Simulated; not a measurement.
## Na3Sb (BiF3 type) under strain

Na3Sb in the BiF3-type structure, relaxed with r2SCAN. Space group Fm-3m (No. 225), cubic; conventional cell a = 7.462 Å, 25.97 Å³ an atom. Na is surrounded by 4 Na at 3.23 Å and 4 Sb at 3.23 Å; Na is surrounded by 8 Na at 3.23 Å and 6 Sb at 3.73 Å; Sb is surrounded by 14 Na at 3.23–3.73 Å.

The axes x, y and z are those of this cell:
```
Na Sb
1.0
     0.00000    3.73085    3.73085
     3.73085    0.00000    3.73085
     3.73085    3.73085    0.00000
Na Sb
3 1
Cartesian
  1.8654 1.8654 1.8654
  5.5963 5.5963 5.5963
  3.7308 3.7308 3.7308
  0.0000 0.0000 0.0000
```

Unstrained: The PBE gap is direct at Γ: 0.496 eV. The r2SCAN gap is direct at Γ: 1.142 eV. HSE06 gives a direct gap of 1.093 eV at Γ. Meshes: PBE 6×6×6, r2SCAN 6×6×6, HSE06 4×4×4. Strains are changes of length per length. After each strain the atoms were relaxed again with r2SCAN within the symmetry that the strain leaves, so tilts or polar shifts that break it weren't tested; points keep the names that they have in the unstrained zone. These are computed values for a spin-unpolarised cell that may be hypothetical; none is a measurement.

Changes of the least gap in eV (an overlap counts as a negative gap):
```csv
strain,volume change (%),space group,PBE,r2SCAN,HSE06,"energy rise, r2SCAN (meV/atom)"
"epitaxial -0.5 % in the xy plane, free normal strain +0.76 %",-0.2,I4/mmm,+0.008,+0.009,+0.010,0.1
isotropic +1.0 % on every length,+3.0,Fm-3m,-0.106,-0.119,-0.126,1.6
"epitaxial -2.5 % in the xy plane, free normal strain +3.70 %",-1.4,I4/mmm,+0.032,+0.035,+0.042,2.1
uniaxial -4.0 % along z,-4.0,I4/mmm,+0.151,+0.060,+0.158,4.2
```

Epitaxial -0.5 % in the xy plane, free normal strain +0.76 %. HSE06: the gap goes from 1.093 to 1.103 eV (+0.010 eV). Stress change with r2SCAN, compression positive: xx +0.09, yy +0.09, zz -0.01 GPa.

Isotropic +1.0 % on every length. HSE06: the gap goes from 1.093 to 0.967 eV (-0.126 eV). Stress change with r2SCAN, compression positive: xx -0.67, yy -0.67, zz -0.67 GPa. For HSE06, dE_g/d ln V = -4.2 eV over this step.

Epitaxial -2.5 % in the xy plane, free normal strain +3.70 %. HSE06: the gap goes from 1.093 to 1.135 eV (+0.042 eV); least and direct gap lie within 0.04 eV, so its kind isn't settled; with r2SCAN the top three valence levels at Γ, degenerate before, become 2+1 from the top over 30 meV. Stress change with r2SCAN, compression positive: xx +0.55, yy +0.55, zz +0.03 GPa.

Uniaxial -4.0 % along z, other directions held. HSE06: the gap goes from 1.093 to 1.251 eV (+0.158 eV); it turns from direct (Γ) to indirect (Γ → X [(-1/2, -1/2, 0)]); least and direct gap lie within 0.04 eV, so its kind isn't settled. Stress change with r2SCAN, compression positive: xx +0.94, yy +0.94, zz +1.34 GPa.

No spin-orbit coupling is included; it can move band edges with weight on the heavy atoms by tenths of an eV.

The meshes of the hybrids are coarse, so their gaps aren't converged to the digits shown.

The splittings at Γ are without spin-orbit coupling, which regroups them where it is of like size or larger.

Wall-clock times with 4 atoms in the input: PBE single point (5 runs), 2.4 to 4 s each; r2SCAN single point (5 runs), 5.5 to 7.9 s each; HSE06 single point (5 runs), 70 to 85 s each. They ran on 4 threads of AMD EPYC (Zen 3). Launch command: `dft run input.yaml --threads 4 --pin off --max-ram 4608MiB --backend cpu --events-out ev --progress --plain --runs-dir out`. Each time covers all that its run computed. The hosts were shared, so the times are rough. The program was a development build.
